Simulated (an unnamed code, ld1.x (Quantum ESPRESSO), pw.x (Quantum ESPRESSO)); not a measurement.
# From atom to crystal: PAW potential for niobium

Nb (Z = 41), PAW, made with ld1.x (Quantum ESPRESSO) 7.5 (PBE, scalar-relativistic). Core [Ar] 3d10, reference 4s2 4p6 4d4 5s1 5p0. Waves: 4s (bound): rcut 1.50, rcutus 1.80 bohr; 5s (bound): rcut 1.50, rcutus 1.80 bohr; 4p (bound): rcut 2.05, rcutus 2.40 bohr; 5p (bound, empty): rcut 2.05, rcutus 2.40 bohr; 4d (bound): rcut 1.75, rcutus 2.35 bohr; 4d channel at 2.7 Ry: rcut 1.75, rcutus 2.35 bohr. Local part: all-electron potential smoothed inside 1.80 bohr (lloc = -2). Core correction: a·sin(br)/r model core inside 0.98 bohr. Augmentation charge: PSQ, inside the norm-conserving radii.

Atomic tests: cutoffs needed: 18 Ry and 35 Ry (the cutoffs (Ry, on a coarse ladder) from which the occupation-weighted sum of valence levels, in a spherical-Bessel basis at the reference potential, stays within 10 and 1 mRy of its value at 400 Ry); ghost test: no extra level below or beside the all-electron valence levels (s, p, d, f tested) (spherical-Bessel basis up to 400 Ry, 20 bohr box); largest excitation error: -37 meV (all-electron minus pseudo) for 4s1 4p6 4d4 5s1 5p0, out of 7 test configurations.

Crystal test: bcc Nb in pw.x 7.5, no spin, 14³ k-points, Fermi–Dirac smearing 0.01 Ry, cutoffs 45/360 Ry. The reference is all-electron LAPW (unnamed code) with the same functional, mesh and smearing; V0 and B0 come from Birch–Murnaghan fits to the pressures at five volumes. Errors are pseudo minus all-electron; Δ is the rms difference of the E(V) curves that follow from these fits, minima aligned, over ±6 % about the mean V0. Mesh and smearing are coarse, so the numbers serve the comparison and aren't converged zero-temperature values; the lattice is a test structure that the element need not adopt.

```json
{"V (Å³/atom)": "17.270", "P all-electron (GPa)": "9.63", "P pseudo (GPa)": "11.62"}
{"V (Å³/atom)": "17.725", "P all-electron (GPa)": "4.62", "P pseudo (GPa)": "6.37"}
{"V (Å³/atom)": "18.179", "P all-electron (GPa)": "0.16", "P pseudo (GPa)": "1.69"}
{"V (Å³/atom)": "18.633", "P all-electron (GPa)": "-3.83", "P pseudo (GPa)": "-2.47"}
{"V (Å³/atom)": "19.088", "P all-electron (GPa)": "-7.38", "P pseudo (GPa)": "-6.20"}
```

All-electron: a0 = 3.314 Å (V0 = 18.20 Å³/atom), B0 = 167.9 GPa.

Pseudopotential: mean pressure error (GPa): +1.56; a0 (Å): 3.324; a0 error (%): +0.29; B0 error (%): +1.5; Δ (meV/atom): 6.0.

Q: At the middle volume, how do free energy and pressure move when the wave cutoff is lowered (ecutrho held at 360 Ry)?

A:

```csv
cutoff (Ry),shift of F (meV/atom),shift of P (GPa)
20,+315.9,-13.10
27,+41.0,-0.26
36,+6.1,+0.07
```

The run at the middle volume (104 k-points, 12 iterations) took about 21 s on one core of a shared host (AMD EPYC 7R43 64-Core Processor, 256 threads, 1004 GiB, load 60).
